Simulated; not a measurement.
What DFT gives for RbNa2Au

```
Na Rb Au
1.0
     5.34917   -0.01821   -0.02172
    -2.69036    4.71251   -0.00363
    -0.04322   -0.03329   10.80546
Na Rb Au
4 2 2
Cartesian
  -0.0766 3.1188 6.2149
  2.6503 1.5338 0.8457
  -0.0404 3.1416 9.9036
  2.6980 1.5351 4.5184
  -2.6649 4.7035 2.7210
  2.6187 4.6136 8.1145
  0.0180 3.1447 2.7099
  2.6599 1.5184 8.0617
```

Level: RPBE, no spin polarisation; 420 eV; 4×4×2 (shifted by 0.5, 0.5, 0 steps) mesh; fermi-dirac occupations (width 0.1 eV); the program, fixed geometry.

What does the stress say?

The pressure is 2.6 GPa (compression positive), so with the atoms held at these fractions the cell would first expand. The principal stresses -0.5, 3.9, 4.4 GPa differ, so its shape would change too.

Is it stable against the elements?

-0.01 eV an atom against the elements' usual phases (free molecules for gases, crystals otherwise, with no correction for O₂ or N₂), too near zero to call. Relaxing would lower it.

What do density and ELF say about some of the short contacts?

Rb–Au at 3.08 Å: least valence density 0.16 e/Å³ and ELF 0.09 there. Na–Na at 3.45 Å: least valence density 0.03 e/Å³ and ELF 0.27 there, so no covalent bond. Na–Au at 3.51 Å: least valence density 0.05 e/Å³ and ELF 0.06 there. Both are smooth PAW fields, read partly inside the augmentation spheres.

What happens at the Fermi level?

It is a metal, with about 2.2 states/eV a cell as the mean within 0.25 eV of the Fermi level, mostly Na s (49 %), Au s (18 %) and Rb s (18 %).

Where is the largest force?

The largest is on Na3: 0.28 eV/Å, components (-0.02, -0.08, 0.27). It makes 130° with the line to a nearest neighbour, Rb6 at 3.53 Å.

Origin: a cell with some sites substituted, so it need not be a known compound. Caveats: the k mesh is coarse if the cell is a metal; forces of this functional can be a tenth off on these datasets.

The run behind this (8 atoms in its input) took 60 s of wall time on 2 threads (processor not recorded). The program was a development build.
